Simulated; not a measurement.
## Two states of Na2NiN2

```yaml
crystal:
  lattice:
    - [2.70158, -0.01427, -0.01266]
    - [1.37645, -5.01391, 0.01129]
    - [0.03719, 0.02877, -8.27630]
  atoms:
    - { symbol: Ni, position: [0.08540, 0.78482, 0.99912] }
    - { symbol: Ni, position: [0.92026, 0.25826, 0.51041] }
    - { symbol: Na, position: [0.32772, 0.23451, 0.15881] }
    - { symbol: Na, position: [0.61738, 0.75669, 0.66009] }
    - { symbol: Na, position: [0.21929, 0.70980, 0.32228] }
    - { symbol: Na, position: [0.88849, 0.31684, 0.83711] }
    - { symbol: N, position: [0.56687, 0.02640, 0.42064] }
    - { symbol: N, position: [0.54077, 0.92976, 0.91571] }
    - { symbol: N, position: [0.29215, 0.47093, 0.59247] }
    - { symbol: N, position: [0.71597, 0.53995, 0.08351] }
```

Level: PBE, with U_eff = 4.8 eV on Ni d, V = 1.04 eV between Ni d and N p within 1.948 Å (all-electron-ortho-atomic projectors); 420 eV; 7×4×2 (shifted by 0.5, 0.5, 0 steps) mesh; fermi-dirac occupations (width 0.1 eV); the program, fixed geometry.

State A: Ni1 up, Ni2 up, N7 up, N8 up, N9 up, N10 up (collinear spin). State B: Ni1 up, Ni2 down, N7 down, N8 up, N10 up (collinear spin).

Which state is lower, and how do they differ?

State A is lower by 2.1 meV an atom at zero smearing; in free energy at this smearing B lies +1.5 meV an atom from A. So small a gap isn't resolved on this mesh where a state is a metal.

```
state  free energy (meV/atom)  largest moment in a small sphere (μB)  net moment (μB/cell)  gap on mesh (eV)  pressure (GPa)  largest force (eV/Å)
    A                     0.0                                   0.54                  3.38             metal            19.8                  4.29
    B                     1.5                                   0.53                  0.20             metal            19.7                  4.19
```

Origin: a cell with some sites substituted, so it need not be a known compound. Caveats: another magnetic order, which this cell may not hold, can open a gap; the k mesh is coarse if the cell is a metal; atoms or cell far from equilibrium.

Run times: of two timed runs behind this (inputs of 10 atoms), the shorter took 29 s of wall time and the longer 33 s, on 2 threads (processor not recorded). The program was a development build.
